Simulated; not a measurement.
**Ga started in the widest void in zincblende GaAs, 65 atoms, charge +3**

These are results of DFT, PBEsol, PAW, plane waves, not measurements.

Command:

```sh
dft run in.yaml --threads 8 --pin off --max-ram 118750MiB --runs-dir r --events-out ev --progress --plain --backend cuda --devices 0, --max-vram 170GiB
```

The input less its lattice and atoms:

```yaml
crystal:
  symmetry: { detect: false }
kpoints:
  mp_grid: { grid: [1, 1, 1], shift: [0.25, 0.25, 0.25] }
hamiltonian:
  xc: pbesol
total_charge: 3
scf:
  occupations: { method: fermi_dirac, width: 0.01 }
relax:
  f_tol: 0.03
  max_steps: 80
  escape_saddle: false
  adjacent_minimum: "off"
output:
  forces: true
  eigenvalues: true
  populations: true
  charged_corrections: { epsilon: 12.9 }
```

Start:

```xyz
65
Lattice="11.3200 0.0000 0.0000 0.0000 11.3200 0.0000 0.0000 0.0000 11.3200" Properties=species:S:1:pos:R:3 pbc="T T T"
Ga    0.0040   11.2857    0.0038
Ga    0.0128   11.3086    5.6500
Ga    0.0010    5.6817    0.0316
Ga    0.0061    5.6699    5.6861
Ga    5.6699   11.3104   11.3113
Ga    5.6569   11.2928    5.6658
Ga    5.6556    5.6640    0.0285
Ga    5.6502    5.6591    5.6696
Ga    2.8253    2.8534    0.0037
Ga    2.8194    2.8354    5.6646
Ga    2.8245    8.4988    0.0034
Ga    2.8304    8.4705    5.6478
Ga    8.5062    2.8465   11.3161
Ga    8.4839    2.8179    5.6486
Ga    8.4700    8.4548    0.0258
Ga    8.4968    8.4795    5.6562
Ga    2.8327   11.2783    2.8376
Ga    2.8098    0.0029    8.5052
Ga    2.8277    5.6770    2.8218
Ga    2.8528    5.6845    8.5107
Ga    8.4675   11.2691    2.7992
Ga    8.5285    0.0255    8.5142
Ga    8.4861    5.6625    2.8450
Ga    8.5096    5.6551    8.5207
Ga    0.0212    2.8144    2.8750
Ga   11.3073    2.8548    8.4991
Ga    0.0104    8.4761    2.8158
Ga    0.0084    8.5032    8.4975
Ga    5.6223    2.8592    2.8553
Ga    5.6607    2.8278    8.4813
Ga    5.6639    8.4830    2.8047
Ga    5.6399    8.4869    8.4749
Ga    5.6559    5.6534    8.4412
As    1.4179    1.4251    1.4095
As    1.3744    1.4032    7.0797
As    1.4471    7.0737    1.4516
As    1.3981    7.0689    7.0819
As    7.0817    1.4401    1.3967
As    7.0770    1.4257    7.0726
As    7.0549    7.1110    1.4186
As    7.0852    7.1254    7.0695
As    4.2210    4.2538    1.3914
As    4.2412    4.2635    7.0281
As    4.2306    9.9245    1.4336
As    4.2349    9.9010    7.0671
As    9.8821    4.2418    1.4148
As    9.9170    4.2733    7.1140
As    9.9440    9.8918    1.4125
As    9.8956    9.8904    7.0560
As    4.2230    1.4192    4.2520
As    4.2451    1.4241    9.8978
As    4.2189    7.0938    4.2544
As    4.2542    7.0659    9.8875
As    9.9300    1.4323    4.2759
As    9.8967    1.3996    9.8939
As    9.9099    7.0949    4.2384
As    9.9201    7.0691    9.9019
As    1.4323    4.2485    4.2693
As    1.4206    4.2473    9.9131
As    1.3886    9.9307    4.2260
As    1.4225    9.8823    9.9232
As    7.0677    4.2146    4.2345
As    7.0427    4.2383    9.8902
As    7.0393    9.9192    4.2307
As    7.0562    9.8889    9.8861
```

Steps:

| step | energy less the first (eV) | largest force component (eV/Å) |
| --- | --- | --- |
| start | 0.000 | 1.567 |
| 1 | -1.169 | 0.319 |
| 2 | -1.240 | 0.098 |
| 3 | -1.250 | 0.028 |

A structure on the way, about -1.17 eV from the start:

```
Ga As
1.0
    11.32000    0.00000    0.00000
     0.00000   11.32000    0.00000
     0.00000    0.00000   11.32000
Ga As
33 32
Direct
  0.99983 0.00004 0.00366
  0.99994 0.99964 0.49681
  0.00044 0.50055 0.00099
  0.99930 0.50013 0.50109
  0.50127 0.00185 0.00021
  0.50018 0.99867 0.49997
  0.49997 0.49958 0.01121
  0.49897 0.49956 0.49025
  0.24812 0.24881 0.00195
  0.24145 0.24205 0.49149
  0.24327 0.75860 0.00672
  0.24930 0.75077 0.49738
  0.75799 0.24297 0.00865
  0.75060 0.24701 0.49761
  0.75069 0.75209 0.00302
  0.75744 0.75658 0.49375
  0.24795 0.99804 0.24938
  0.24872 0.00080 0.75003
  0.24901 0.50057 0.24933
  0.23912 0.50147 0.75130
  0.75123 0.00026 0.25021
  0.75167 0.00229 0.75190
  0.75112 0.49953 0.25128
  0.76042 0.49980 0.75216
  0.99963 0.24502 0.25144
  0.99811 0.25038 0.74910
  0.00011 0.75217 0.24975
  0.99982 0.75157 0.75018
  0.49953 0.25011 0.25124
  0.50043 0.23848 0.75025
  0.50112 0.75080 0.25001
  0.50013 0.76078 0.74945
  0.50050 0.49840 0.74733
  0.12498 0.12454 0.12569
  0.12178 0.12336 0.62603
  0.12419 0.62490 0.12655
  0.12265 0.62858 0.62193
  0.62382 0.12469 0.12731
  0.62738 0.12272 0.62201
  0.62784 0.62797 0.12757
  0.62795 0.62998 0.62169
  0.37197 0.37238 0.12686
  0.37057 0.37214 0.62011
  0.37776 0.87776 0.12627
  0.37137 0.87666 0.62234
  0.87716 0.37648 0.12709
  0.87381 0.37254 0.62183
  0.87539 0.87626 0.12648
  0.87588 0.87787 0.62655
  0.37631 0.12238 0.37299
  0.37146 0.12374 0.87714
  0.37278 0.62726 0.37232
  0.37267 0.62671 0.87591
  0.87409 0.12333 0.37439
  0.87686 0.12380 0.87526
  0.87708 0.62441 0.37354
  0.87613 0.62883 0.87911
  0.12181 0.37701 0.37269
  0.12274 0.37152 0.87725
  0.12459 0.87538 0.37454
  0.12292 0.87728 0.87473
  0.62695 0.37266 0.37351
  0.62612 0.37091 0.87798
  0.62473 0.87682 0.37378
  0.62747 0.87729 0.87785
```

End:

```
Ga As
1.0
    11.32000    0.00000    0.00000
     0.00000   11.32000    0.00000
     0.00000    0.00000   11.32000
Ga As
33 32
Direct
  0.00017 0.00011 0.00106
  0.99933 0.99983 0.49849
  0.00030 0.50064 0.99947
  0.99896 0.49969 0.50050
  0.50036 0.00080 0.99947
  0.49942 0.99918 0.50045
  0.49984 0.49992 0.01077
  0.49955 0.50028 0.48897
  0.24877 0.24923 0.00039
  0.24008 0.24007 0.48964
  0.24213 0.76064 0.01023
  0.24870 0.75040 0.49919
  0.76064 0.24215 0.01020
  0.74984 0.24910 0.49933
  0.75129 0.75174 0.00187
  0.76047 0.76031 0.49189
  0.24802 0.99974 0.24977
  0.24989 0.99937 0.74968
  0.24981 0.49975 0.24924
  0.23846 0.50023 0.75064
  0.75055 0.00038 0.25023
  0.74901 0.00103 0.75083
  0.74896 0.50080 0.25120
  0.76013 0.50052 0.75042
  0.99941 0.24837 0.24986
  0.99905 0.25034 0.74953
  0.00026 0.75099 0.24994
  0.00044 0.74935 0.75059
  0.49951 0.25016 0.24923
  0.49960 0.23908 0.75069
  0.50049 0.74922 0.25104
  0.50033 0.76071 0.74991
  0.50067 0.50061 0.74968
  0.12472 0.12506 0.12502
  0.12343 0.12369 0.62663
  0.12417 0.62410 0.12566
  0.12281 0.62652 0.62275
  0.62398 0.12438 0.12578
  0.62593 0.12331 0.62288
  0.62716 0.62740 0.12644
  0.62721 0.62796 0.62143
  0.37242 0.37276 0.12609
  0.37156 0.37245 0.62275
  0.37822 0.87683 0.12715
  0.37245 0.87577 0.62295
  0.87645 0.37848 0.12721
  0.87518 0.37290 0.62302
  0.87564 0.87603 0.12601
  0.87655 0.87700 0.62852
  0.37678 0.12331 0.37342
  0.37216 0.12293 0.87676
  0.37204 0.62655 0.37313
  0.37216 0.62678 0.87700
  0.87450 0.12508 0.37509
  0.87629 0.12407 0.87407
  0.87639 0.62409 0.37401
  0.87592 0.62768 0.87771
  0.12318 0.37689 0.37360
  0.12246 0.37257 0.87677
  0.12461 0.87501 0.37511
  0.12401 0.87597 0.87400
  0.62603 0.37252 0.37333
  0.62662 0.37209 0.87775
  0.62387 0.87613 0.37427
  0.62726 0.87643 0.87766
```

The run converged.

Time: 6 s of wall time on one NVIDIA GB200 with 8 processor threads, on a host shared with other runs; peak host memory 2 GiB.

Task: How much energy did the relaxation gain, and which atom moved most?

Result: 1.25 eV in 3 steps, from a start with small random displacements (neighbours that lie too close to an added atom are first pushed off); atom 10 (Ga) moved 0.20 Å, the median atom 0.05 Å (drift of the whole cell removed).

The run had no spin, and a state with a moment may lie lower. The one k point has no symmetry partners, which can distort the end along one axis.
